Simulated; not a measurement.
Input and command of a calculation (plane waves; scalar-relativistic PAW potentials unless the input names others):

```yaml
crystal:
  lattice:
    - [3.2109577488, 0.0, 0.0]
    - [-1.6054788744, 2.7807709809, 0.0]
    - [0.0, 0.0, 10.3064129362]
  atoms:
    - { symbol: Mg, position: [0.0, 0.0, 0.0] }
    - { symbol: Mg, position: [0.3333333333, 0.6666666667, 0.25] }
    - { symbol: Mg, position: [0.0, 0.0, 0.5] }
    - { symbol: Mg, position: [0.6666666667, 0.3333333333, 0.75] }
basis:
  ecutwfc: 420
kpoints:
  mp_grid: { grid: [20, 20, 5] }
hamiltonian:
  xc: pbe
  dispersion: d4
scf:
  occupations: { method: gaussian, width: 0.1 }
output:
  forces: true
  eigenvalues: true
  stress: true
```

```bash
dft run input.yaml --threads 1 --pin off --max-ram 2560MiB --backend cpu --events-out ev --progress --plain --runs-dir out
```

Abridged log:
```
Basis set: ecut = 420 eV, 1799 PW (Γ), exchange–correlation on 48×48×144 points (8 copies of the dense FFT grid, shifted against one another)
Bands: 24, of which v1, the nominal top of the filled ones, is band 20 counted from 1 (19 counted from 0)
Symmetry: 24 space group operations
k-points: 132 of 2000
SCF iter   1: F=—  HF=-7695.489656 eV  |F-HF|=—  |Δ(HF+E_count)|=         —  Δρ=7.94e-4  dr2=6.80e-4  ethr=1.77e-3  ⟨swp⟩=5.7  Hψ=14393  notcnv=0
SCF iter   2: F=—  HF=-7695.489415 eV  |F-HF|=—  |Δ(HF+E_count)|=   2.41e-4  Δρ=5.41e-4  dr2=3.36e-4  ethr=1.70e-6  ⟨swp⟩=1.7  Hψ=4819  notcnv=0
SCF iter   3: F=—  HF=-7695.489441 eV  |F-HF|=—  |Δ(HF+E_count)|=   2.57e-5  Δρ=1.22e-4  dr2=1.21e-5  ethr=8.40e-7  ⟨swp⟩=1.8  Hψ=3426  notcnv=0
SCF iter   4: F=—  HF=-7695.489450 eV  |F-HF|=—  |Δ(HF+E_count)|=   9.05e-6  Δρ=4.88e-5  dr2=1.65e-6  ethr=3.02e-8  ⟨swp⟩=2.1  Hψ=5233  notcnv=0
SCF iter   5: F=—  HF=-7695.489450 eV  |F-HF|=—  |Δ(HF+E_count)|=   3.06e-7  Δρ=1.46e-5  dr2=9.04e-8  ethr=4.13e-9  ⟨swp⟩=2.0  Hψ=5450  notcnv=0
SCF iter   6: F=-7695.489450 eV  HF=-7695.489450 eV  |F-HF|=1.28e-9  |Δ(HF+E_count)|=   6.23e-8  Δρ=1.88e-6  dr2=4.91e-9  ethr=2.26e-10  ⟨swp⟩=4.6  Hψ=10286  notcnv=0
WARN: dispersion: an atom stands within reach of a switch of its C6 between two reference coordination numbers of its element: through that C6 alone, e_disp changes by 0.025 eV or more while the distances to its neighbours run over a stretch of 0.05 Å that contains this geometry (sites counted from 0 in the run's list of atoms or, in a supercell that it derives, in that cell's: here a list of 4) — site 0 (Mg): coordination number 7.917 (about 7.24 to 8.59 with every neighbour 0.05 Å farther or nearer), switch near 7.813 between the references 13.956 (weight 1.00) and 1.670 (weight 0.00), e_dis ...
SCF 1 converged in 6 iterations: F = -7695.489450 eV  dr2 = 4.91e-9
SCF converged after 6 iterations
Free energy (F): -7695.489450 eV
Harris-Foulkes:  -7695.489450 eV  (|F-HF|=1.28e-9)
Internal energy: -7695.480140 eV  (E = F + TS)
E sigma→0 (E₀):  -7695.484795 eV
Entropy (-TS):   -0.009310 eV (-2.328 meV/atom)
Fermi energy:    5.645386 eV
  E_disp       = -0.302809  (pairwise vdW)
--- Forces (eV/Å), atoms counted from 1 ---
  atom   1  Mg     0.00000000     0.00000000     0.00000000
  atom   2  Mg     0.00000000     0.00000000     0.00000000
  atom   3  Mg     0.00000000     0.00000000     0.00000000
  atom   4  Mg     0.00000000     0.00000000     0.00000000
--- Stress (GPa, compression-positive) ---
       -0.742327       0.000000       0.000000
        0.000000      -0.742327       0.000000
        0.000000       0.000000       0.074857
  P = ⅓ Tr σ = -0.4699 GPa (-4.699 kbar)
```

Apart from outputs and empty bands, the input differs from a reference run on usual settings in kpoints.mp_grid.grid: [30, 30, 8] → [20, 20, 5]; hamiltonian.dispersion: not typed → "d4". The reference, at the same geometry, gave pressure 0.03 GPa, largest force 0.000 eV/Å, no gap on the mesh. This run converged in 6 SCF iterations (reference: 6) with an energy at zero smearing 74.82 meV/atom below the reference's (the Hamiltonian itself differs), pressure -0.47 GPa, largest force 0.000 eV/Å, no gap on the mesh. Its k mesh is looser than usual. The Hamiltonian differs as well, so the change in the result can't be put down to that alone.

It took 9.3 s on 1 thread of Arm Neoverse V1 (shared host), peak memory 0.45 GiB.